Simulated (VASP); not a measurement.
# GaAs (R3m) in VASP: relaxation of the atoms with PBE

Aim: the relaxation of the atoms of GaAs with PBE.

Program: VASP 6.6.1. These are calculated values, not measurements. Logs are shortened: lines on timing, memory, paths and dates and some standing lists are left out, and cuts for length are marked.

## 1. The structure

Symmetry: R3m, No. 160, trigonal system. Conventional cell: a = 4.033 Å, b = 4.033 Å, c = 10.009 Å, α = 90.00°, β = 90.00°, γ = 120.00°. Ga (site symmetry 3m) has 4 As at 2.47 to 2.50 Å as nearest neighbours. As (site symmetry 3m) has 4 Ga at 2.47 to 2.50 Å as nearest neighbours.

The cell was built by a generator and isn't the measured one.

## 2. Relaxation of the atoms, PBE

Contents of INCAR:

```
SYSTEM = GaAs
PREC = Accurate
ENCUT = 520
EDIFF = 1E-6
ISMEAR = 0
SIGMA = 0.02
LREAL = .FALSE.
LASPH = .TRUE.
NELM = 60
ALGO = Normal
ISIF = 2
LWAVE = .FALSE.
LCHARG = .FALSE.
GGA = PE
IBRION = 2
NSW = 40
EDIFFG = -0.02
```

Contents of KPOINTS:

```
Automatic mesh
0
G
  8 8 8
  0 0 0
```

Contents of POSCAR:

```
GaAs
1.0
    0.0251244442      2.8767488887      2.8767488887
    2.8767488887      0.0251244442      2.8767488887
    2.8767488887      2.8767488887      0.0251244442
Ga As
1 1
Direct
    0.0000000000      0.0000000000      0.0000000000
    0.2500000000      0.2500000000      0.2500000000
```

Potentials or basis: VASP PAW PBE potentials, release 64 (Ga_d, As).

The run is started by

```console
> cat potpaw_PBE.64/Ga_d/POTCAR potpaw_PBE.64/As/POTCAR > POTCAR
> mpirun -np 1 vasp_std > vasp.out
```

OUTCAR:

```text
SYSTEM = GaAs
   PREC = Accurate
   ENCUT = 520
   EDIFF = 1E-6
   ISMEAR = 0
   LREAL = .FALSE.
   LASPH = .TRUE.
   NELM = 60
   ISIF = 2
   GGA = PE
   IBRION = 2
   NSW = 40
   EDIFFG = -0.02

 ion  position               nearest neighbor table
   1  0.000  0.000  0.000-   2 2.47   2 2.47   2 2.47   2 2.50
   2  0.250  0.250  0.250-   1 2.47   1 2.47   1 2.47   1 2.50

  LATTYP: Found a trigonal (rhomboedric) cell.
 ALAT       =     4.0684148725
 COS(alpha) =     0.5087142230

  Lattice vectors:

 A1 = (   0.0251244442,   2.8767488887,   2.8767488887)
 A2 = (   2.8767488887,   0.0251244442,   2.8767488887)
 A3 = (   2.8767488887,   2.8767488887,   0.0251244442)

Analysis of symmetry for initial positions (statically):
=====================================================================
 Subroutine PRICEL returns:
 Original cell was already a primitive cell.

 Routine SETGRP: Setting up the symmetry group for a
 trigonal (rhombohedral) supercell.

 Subroutine GETGRP returns: Found  6 space group operations
 (whereof  6 operations were pure point group operations)
 out of a pool of 12 trial point group operations.

The static configuration has the point symmetry C_3v.

Analysis of symmetry for dynamics (positions and initial velocities):
=====================================================================
 Subroutine PRICEL returns:
 Original cell was already a primitive cell.

 Routine SETGRP: Setting up the symmetry group for a
 trigonal (rhombohedral) supercell.

 Subroutine GETGRP returns: Found  6 space group operations
 (whereof  6 operations were pure point group operations)
 out of a pool of 12 trial point group operations.

The dynamic configuration has the point symmetry C_3v.

 Subroutine INISYM returns: Found  6 space group operations
 (whereof  6 operations are pure point group operations),
 and found     1 'primitive' translations

----------------------------------------------------------------------------------------

                                     Primitive cell

  volume of cell :      46.9904

  direct lattice vectors                    reciprocal lattice vectors
     0.025124444  2.876748889  2.876748889    -0.176100999  0.174576315  0.174576315
     2.876748889  0.025124444  2.876748889     0.174576315 -0.176100999  0.174576315
     2.876748889  2.876748889  0.025124444     0.174576315  0.174576315 -0.176100999

  length of vectors
     4.068414873  4.068414873  4.068414873     0.303257879  0.303257879  0.303257879

  position of ions in fractional coordinates (direct lattice)
     0.000000000  0.000000000  0.000000000
     0.250000000  0.250000000  0.250000000

  ion indices of the primitive-cell ions
   primitive index   ion index
                 1           1
                 2           2

----------------------------------------------------------------------------------------

 KPOINTS: Automatic mesh

Automatic generation of k-mesh.
 Grid dimensions read from file:
 generate k-points for:    8    8    8

 Generating k-lattice:

  Cartesian coordinates                     Fractional coordinates (reciprocal lattice)
    -0.022012625  0.021822039  0.021822039     0.125000000  0.000000000  0.000000000
     0.021822039 -0.022012625  0.021822039     0.000000000  0.125000000  0.000000000
     0.021822039  0.021822039 -0.022012625     0.000000000  0.000000000  0.125000000
[... 64 lines left out ...]
   ISYM   =      2    0-nonsym 1-usesym 2-fastsym
   POTIM  = 0.5000    time-step for ionic-motion
   TEBEG  =    0.0;   TEEND  =   0.0 temperature during run
   PSTRESS=    0.0 pullay stress
   NELECT =      18.0000    total number of electrons
   NUPDOWN=      -1.0000    fix difference up-down
   EMIN   =  10.00;   EMAX   =-10.00  energy-range for DOS
   EFERMI =   0.00;   METHOD = LEGACY
   ISMEAR =     0;   SIGMA  =   0.02  broadening in eV -4-tet -1-fermi 0-gaus
   EFERMI_NEDOS =   21; number of points for ismear=-14 and -15
   IALGO  =     38    algorithm
   IMIX   =      4    mixing-type and parameters
     AMIX     =   0.40;   BMIX     =  1.00
     AMIX_MAG =   1.60;   BMIX_MAG =  1.00
  volume/ion in A,a.u.               =      23.50       158.55
  Fermi-wavevector in a.u.,A,eV,Ry     =   1.188948  2.246785 19.233143  1.413596
  Thomas-Fermi vector in A             =   2.325066
   LORBIT       =      0    0 simple, 1 ext, 2 COOP (PROOUT), +10 PAW based schemes
   GGA     = PE    functional components
   LHFCALC =     F    Hartree Fock is set to
   AEXX    =    0.0000 exact exchange contribution
   IVDW    =     0    specifies the selected vdW correction
   LEPSILON=     F    determine dielectric tensor
   LRPA    =     F    only Hartree local field effects (RPA)
 conjugate gradient relaxation of ions
 non-spin polarized calculation
 Gauss-broadening in eV      SIGMA  =   0.02
  energy-cutoff  :      520.00
  volume of cell :       46.99
 maximum number of plane-waves:      1286
   NGX = 15   NGY = 15   NGZ = 15

--------------------------------------- Ionic step        1  -------------------------------------------

 number of electron      17.9999987 magnetization

 Free energy of the ion-electron system (eV)
  ---------------------------------------------------
  ext. energy  EPLUGINS =         0.00000000
  ---------------------------------------------------
  free energy    TOTEN  =        -8.26784245 eV

  energy without entropy =       -8.26784245  energy(sigma->0) =       -8.26784245

------------------------ aborting loop because EDIFF is reached ----------------------------------------

  FORCE on cell =-STRESS in cart. coord.  units (eV):
  Direction    XX          YY          ZZ          XY          YZ          ZX
  --------------------------------------------------------------------------------------
  -------------------------------------------------------------------------------------
  Total        0.2086984      0.2086984      0.2086984     -0.1718433     -0.1718433     -0.1718433
  in kB        7.1157518      7.1157518      7.1157518     -5.8591443     -5.8591443     -5.8591443
  external PRESSURE =       7.1157518 kB  Pullay stress =       0.0000000 kB

 VOLUME and BASIS-vectors are now :
 -----------------------------------------------------------------------------
  energy-cutoff  :      520.00
  volume of cell :       46.99
      direct lattice vectors                 reciprocal lattice vectors
     0.025124444  2.876748889  2.876748889    -0.176100999  0.174576315  0.174576315
     2.876748889  0.025124444  2.876748889     0.174576315 -0.176100999  0.174576315
     2.876748889  2.876748889  0.025124444     0.174576315  0.174576315 -0.176100999

 POSITION                                       TOTAL-FORCE (eV/Angst)
 -----------------------------------------------------------------------------------
      0.00000      0.00000      0.00000         0.053441      0.053441      0.053441
      1.44466      1.44466      1.44466        -0.053441     -0.053441     -0.053441
 -----------------------------------------------------------------------------------
    total drift:                                0.000081      0.000081      0.000081

  FREE ENERGIE OF THE ION-ELECTRON SYSTEM (eV)
  ---------------------------------------------------
  free  energy   TOTEN  =        -8.2678424458 eV

  energy  without entropy=       -8.2678424458  energy(sigma->0) =       -8.26784245

--------------------------------------- Ionic step        2  -------------------------------------------

 number of electron      17.9999987 magnetization

 Free energy of the ion-electron system (eV)
  ---------------------------------------------------
  ext. energy  EPLUGINS =         0.00000000
  ---------------------------------------------------
  free energy    TOTEN  =        -8.26834004 eV

  energy without entropy =       -8.26834004  energy(sigma->0) =       -8.26834004

 E-fermi :   3.7058     XC(G=0):  -9.4115

 val. band max:        3.5995446056   @ k =   0.0000   0.0000   0.0000
 cond. band min:       3.7988081548   @ k =   0.0000   0.0000   0.0000
 fundamental gap:      0.1992635492
 Fermi energy:         3.7058151263

 k-point     1 :       0.0000    0.0000    0.0000
  band No.  band energies     occupation
      1     -11.1718      2.00000
      2     -11.1718      2.00000
      3     -11.1714      2.00000
      4     -11.1017      2.00000
      5     -11.1017      2.00000
      6      -8.8786      2.00000
      7       3.5120      2.00000
      8       3.5995      2.00000
      9       3.5995      2.00000
     10       3.7988      0.00000
     11       7.1992      0.00000
     12       7.3376      0.00000
     13       7.3376      0.00000
[... 354 lines left out ...]
  band No.  band energies     occupation
      1     -11.2211      2.00000
      2     -11.1582      2.00000
      3     -11.1559      2.00000
      4     -11.1031      2.00000
      5     -11.1001      2.00000
      6      -7.8875      2.00000
      7      -1.1560      2.00000
      8       1.5207      2.00000
      9       2.9013      2.00000
     10       5.7508      0.00000
     11       8.2715      0.00000
     12       8.3000      0.00000
     13       9.6113      0.00000

 [... further k-points ...]

------------------------ aborting loop because EDIFF is reached ----------------------------------------

  FORCE on cell =-STRESS in cart. coord.  units (eV):
  Direction    XX          YY          ZZ          XY          YZ          ZX
  --------------------------------------------------------------------------------------
  -------------------------------------------------------------------------------------
  Total        0.2030575      0.2030575      0.2030575     -0.1421598     -0.1421598     -0.1421598
  in kB        6.9234191      6.9234191      6.9234191     -4.8470613     -4.8470613     -4.8470613
  external PRESSURE =       6.9234191 kB  Pullay stress =       0.0000000 kB

 VOLUME and BASIS-vectors are now :
 -----------------------------------------------------------------------------
  energy-cutoff  :      520.00
  volume of cell :       46.99
      direct lattice vectors                 reciprocal lattice vectors
     0.025124444  2.876748889  2.876748889    -0.176100999  0.174576315  0.174576315
     2.876748889  0.025124444  2.876748889     0.174576315 -0.176100999  0.174576315
     2.876748889  2.876748889  0.025124444     0.174576315  0.174576315 -0.176100999

 POSITION                                       TOTAL-FORCE (eV/Angst)
 -----------------------------------------------------------------------------------
      0.00258      0.00258      0.00258         0.010376      0.010376      0.010376
      1.44208      1.44208      1.44208        -0.010376     -0.010376     -0.010376
 -----------------------------------------------------------------------------------
    total drift:                               -0.000314     -0.000314     -0.000313

  FREE ENERGIE OF THE ION-ELECTRON SYSTEM (eV)
  ---------------------------------------------------
  free  energy   TOTEN  =        -8.2683400439 eV

  energy  without entropy=       -8.2683400439  energy(sigma->0) =       -8.26834004

 reached required accuracy - stopping structural energy minimisation
```

Run time: 23 s. Hardware: 1 thread of Intel Xeon 6975P-C (Granite Rapids), shared host; peak memory 0.19 GiB.

What came out:

* Free energy: -8.2683 eV
* Energy gained by relaxing: 0.2 meV/atom
* Ionic steps: 2
* Pressure after relaxing: 0.7 GPa
* Largest force after relaxing: 0.018 eV/Å
* Band gap on the k mesh: 0.20 eV, direct

Forces on the atoms (eV/Å):
```
Ga   0.010  0.010  0.010
As  -0.010 -0.010 -0.010
```

The path:
| step | energy change (eV) | largest force (eV/Å) | pressure (GPa) |
| --- | --- | --- | --- |
| 1 | 0.0000 | 0.0926 | 0.71 |
| 2 | -0.0005 | 0.0180 | 0.69 |

Final structure:
```
Ga As
1.0
     0.02512    2.87675    2.87675
     2.87675    0.02512    2.87675
     2.87675    2.87675    0.02512
Ga As
1 1
Direct
  0.00045 0.00045 0.00045
  0.24955 0.24955 0.24955
```

Levels at points of the mesh, in eV from the valence-band top:
| k point | band 5 | band 6 | band 7 | band 8 | band 9 | band 10 | band 11 | band 12 | band 13 |
| --- | --- | --- | --- | --- | --- | --- | --- | --- | --- |
| (0.00, 0.00, 0.00) | -14.70 | -12.48 | -0.09 | 0.00 | 0.00 | 0.20 | 3.60 | 3.74 | 3.74 |
| (0.50, 0.00, 0.00) | -14.70 | -10.82 | -6.45 | -1.15 | -1.11 | 0.83 | 4.54 | 4.61 | 7.66 |
| (0.50, 0.50, 0.00) | -14.69 | -10.14 | -6.67 | -2.62 | -2.52 | 1.48 | 1.67 | 9.81 | 9.82 |
| (0.50, 0.50, 0.50) | -14.70 | -10.88 | -6.47 | -1.05 | -1.05 | 0.98 | 4.65 | 4.65 | 7.74 |
